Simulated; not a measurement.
GaF:

```xyz
2
Lattice="0.0000 2.5770 2.5770 2.5770 0.0000 2.5770 2.5770 2.5770 0.0000" Properties=species:S:1:pos:R:3 pbc="T T T"
Ga    1.2885    1.2885    1.2885
F     0.0000    0.0000    0.0000
```

The cell was built by a generator and needn't be a form met in nature.

| Property | Result |
| --- | --- |
| Program | unnamed code |
| Task | relaxation of cell and atoms |
| Functional | revPBE |
| Dispersion | D4 |
| Potentials or basis | built-in PAW |
| Cutoff | 420 eV (not typed: the program's choice for these potentials) |
| k mesh | 9 × 9 × 9 |
| Occupations | fermi-dirac, width 0.05 eV |
| Spin | no spin polarisation |

At the start: volume 17.11 Å³/atom.

How do energy, volume and symmetry change on relaxing?

It ends after 11 steps and the volume is 22.57 Å³/atom (+31.9 %); space group F-43m (No. 216, to 0.05 Å).

Step by step:
```
step  energy change (eV)  largest force (eV/Å)  volume (Å³)
   1              0.0000                0.0000        34.23
   2             -0.3188                0.0000        39.30
   3             -0.5225                0.0000        45.05
   4             -0.5435                0.0000        43.67
   5             -0.5446                0.0000        43.35
   6             -0.5445                0.0000        43.42
   7             -0.6203                0.0000        43.42
   8             -0.6289                0.0000        44.52
   9             -0.6291                0.0000        44.91
  10             -0.6288                0.0000        45.15
  11             -0.6323                0.0000        45.15
```

Final structure:
```
Ga F
1.0
     0.00000    2.82620    2.82620
     2.82620    0.00000    2.82620
     2.82620    2.82620    0.00000
Ga F
1 1
Cartesian
  1.4131 1.4131 1.4131
  0.0000 0.0000 0.0000
```

Caveat: the volume moved by over 15 %; the plane-wave basis is chosen anew once the cell has moved, so the energies of steps on either side of that aren't comparable; the PAW data sets come from PBE, with cores solved anew for the run's functional, which leaves a small shift of forces and pressure.

Time and hardware: a run of the revPBE+D4 cell relaxation behind this (2 atoms in its input) took 14 s on 2 threads of Arm Neoverse V2, with a peak memory of 0.32 GiB. The command was `dft run input.yaml --threads 2 --pin off --max-ram 5632MiB --backend cpu --events-out ev --progress --plain --runs-dir out`. The host was shared, so the time is rough. The program was a development build.
